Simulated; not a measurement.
Method: DFT PBE, scalar-relativistic, plane waves, PAW. Several structures of Cd2BiO2 were relaxed, and the powder pattern of one of them was computed from 10° to 70° in 2θ (λ = 1.5406 Å; lines under 1 % are left out).

Cu Kα1 powder pattern (kinematic, no thermal factors).
2θ (°) (relative intensity): 12.31 (2), 23.46 (11), 24.77 (36), 26.58 (100), 34.38 (3), 41.23 (36), 44.74 (32), 47.98 (2), 48.70 (35), 49.73 (19), 50.81 (6), 56.68 (1), 62.46 (12), 65.08 (1), 66.52 (16), 67.42 (14), 69.98 (6)

Question: Which structure gives it?
A.

```cif
data_structure
_symmetry_space_group_name_H-M 'P4/mmm'
_symmetry_Int_Tables_number 123
_cell_length_a 4.9134
_cell_length_b 4.9134
_cell_length_c 4.4645
_cell_angle_alpha 90.000
_cell_angle_beta 90.000
_cell_angle_gamma 90.000
_cell_volume 107.78
loop_
_atom_site_label
_atom_site_type_symbol
_atom_site_symmetry_multiplicity
_atom_site_Wyckoff_symbol
_atom_site_fract_x
_atom_site_fract_y
_atom_site_fract_z
_atom_site_occupancy
Cd1 Cd 2 f 0.50000 0.00000 0.00000 1
Bi1 Bi 1 d 0.50000 0.50000 0.50000 1
O1 O 2 e 0.50000 0.00000 0.50000 1
```

B.

```cif
data_structure
_symmetry_space_group_name_H-M 'P6/mmm'
_symmetry_Int_Tables_number 191
_cell_length_a 4.3752
_cell_length_b 4.3752
_cell_length_c 7.1825
_cell_angle_alpha 90.000
_cell_angle_beta 90.000
_cell_angle_gamma 120.000
_cell_volume 119.07
loop_
_atom_site_label
_atom_site_type_symbol
_atom_site_symmetry_multiplicity
_atom_site_Wyckoff_symbol
_atom_site_fract_x
_atom_site_fract_y
_atom_site_fract_z
_atom_site_occupancy
Cd1 Cd 2 d 0.33333 0.66667 0.50000 1
Bi1 Bi 1 a 0.00000 0.00000 0.00000 1
O1 O 2 e 0.00000 0.00000 0.68479 1
```

C.

```cif
data_structure
_symmetry_space_group_name_H-M 'P6mm'
_symmetry_Int_Tables_number 183
_cell_length_a 4.4733
_cell_length_b 4.4733
_cell_length_c 8.0030
_cell_angle_alpha 90.000
_cell_angle_beta 90.000
_cell_angle_gamma 120.000
_cell_volume 138.69
loop_
_atom_site_label
_atom_site_type_symbol
_atom_site_symmetry_multiplicity
_atom_site_Wyckoff_symbol
_atom_site_fract_x
_atom_site_fract_y
_atom_site_fract_z
_atom_site_occupancy
Cd1 Cd 2 b 0.33333 0.66667 0.67523 1
Bi1 Bi 1 a 0.00000 0.00000 0.26384 1
O1 O 1 a 0.00000 0.00000 0.65312 1
O2 O 1 a 0.00000 0.00000 0.01823 1
```

Answer: B. Its strongest line, at 2θ = 26.58°, has d = λ/(2 sin θ) = 3.351 Å and is the (1 0 1) reflection of the conventional P6/mmm cell with a = 4.375 Å, c = 7.183 Å. The others have their strongest lines at 32.6° (A); 25.5° (C).

The cells needn't be stable.
